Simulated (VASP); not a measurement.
The system is Li5Os.

```
Li Os
1.0
     4.76077    0.00000    0.00000
    -2.38038    4.12295    0.00000
     0.00000    0.00000    3.61613
Li Os
5 1
Cartesian
  -1.1902 2.0615 1.8081
  0.0000 2.7486 0.0000
  2.3804 1.3743 0.0000
  2.3804 0.0000 1.8081
  1.1902 2.0615 1.8081
  0.0000 0.0000 0.0000
```

The cell was built by a generator and needn't be a form met in nature.

The cell isn't the ideal one: species swapped into the SrCu5 type (P6/mmm, No. 191).

| Quantity | Value |
| --- | --- |
| Program | VASP 6.6.1 |
| Task | relaxation of cell and atoms |
| Functional | PBE |
| Potentials or basis | VASP PAW PBE potentials, release 64 (Li_sv, Os) |
| Cutoff | 600 eV |
| k mesh | 6 × 6 × 6 |
| Occupations | gaussian, width 0.1 eV |
| Spin | no spin polarisation |

At the start: pressure 5.9 GPa; volume 11.83 Å³/atom.

Task: How do energy, volume and symmetry change on relaxing?

Result: Over 7 steps the energy falls by 80.4 meV/atom and the volume is 13.62 Å³/atom (+15.2 %); space group P6/mmm (No. 191, to 0.05 Å).

The path:
```tsv
step	energy change (eV)	largest force (eV/Å)	pressure (GPa)	volume (Å³)
1	0.0000	0.0000	5.93	70.98
2	-0.2365	0.0000	2.73	75.54
3	-0.4160	0.0000	-1.79	85.03
4	-0.4703	0.0000	-1.11	83.61
5	-0.4791	0.0000	-0.70	82.83
6	-0.4791	0.0000	-0.68	82.78
7	-0.4823	0.0000	-0.18	81.74
```

Final structure:
```
Li Os
1.0
     4.73007    0.00000    0.00000
    -2.36504    4.09636    0.00000
     0.00000    0.00000    4.21861
Li Os
5 1
Direct
  0.00000 0.50000 0.50000
  0.33333 0.66667 0.00000
  0.66667 0.33333 0.00000
  0.50000 0.00000 0.50000
  0.50000 0.50000 0.50000
  0.00000 0.00000 0.00000
```

Caveat: the cutoff is under 1.25 times the usual one of these potentials, so pressure, stress and relaxed cells hold a basis-set (Pulay) error; the volume moved by over 15 % at a fixed basis, so the end points are rough.

Time and hardware: the PBE cell relaxation behind this (6 atoms in its input) took 2.1 min of wall time on one MPI rank of AMD EPYC 9R45 (Zen 5). Launch command: `mpirun -np 1 vasp_std > vasp.out`. The host was shared with other jobs, which can slow a run.
